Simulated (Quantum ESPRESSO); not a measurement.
Runs of Quantum ESPRESSO 7.5 on TiS. Symmetry: P-6m2, No. 187, hexagonal system. The conventional cell has a = 3.609 Å, b = 3.609 Å, c = 3.522 Å, α = 90.00°, β = 90.00°, γ = 120.00°. Ti (site symmetry -6m2) is surrounded by 6 S at 2.73 Å. S (site symmetry -6m2) has 6 Ti at 2.73 Å as nearest neighbours. The cell comes from a database or a generator and needn't be the stable form of this composition.

| level | form of the LDA correlation | gap on the mesh (eV) | pressure (GPa) | moment (μB) |
| --- | --- | --- | --- | --- |
| PBEsol+U | - | none | -3.9 | 2.00 |
| revPBE+U | - | none | 1.3 | 2.00 |
| RPBE+U | - | none | (b) | 2.00 |
| LDA+U | PZ81 | none | (a) | 2.00 |
| PW91+U | - | none | -0.4 | 2.00 |

Alike in all rows: task single point; potentials or basis PseudoDojo 0.4.1 SR PBE standard; spin collinear, ferromagnetic start; Ti d U = 7 eV; cell as given; k mesh 6 × 6 × 5; cutoff (eV) 1143; smearing gaussian 0.05 eV.

Q: Fill in the values left out.

A: (a) -6.2; (b) 1.9.

Caveats: the potentials were made for another functional, which shifts forces and pressure.

A gap of «none» marks a metal or a gap under the smearing width.

Runs at the PBE level aren't shown here.

Wall times with 2 atoms in the input: PW91+U single point, 22 s; RPBE+U single point, 23 s; PBEsol+U single point, 25 s; revPBE+U single point, 26 s; LDA+U single point, 27 s. They ran on 2 MPI ranks of Arm Neoverse V2. Launch command of the longest: `OMP_NUM_THREADS=1 mpirun -n 2 pw.x -nk 2 -in pw.in > pw.out`. Each time covers all that its run computed. The hosts were shared with other jobs.
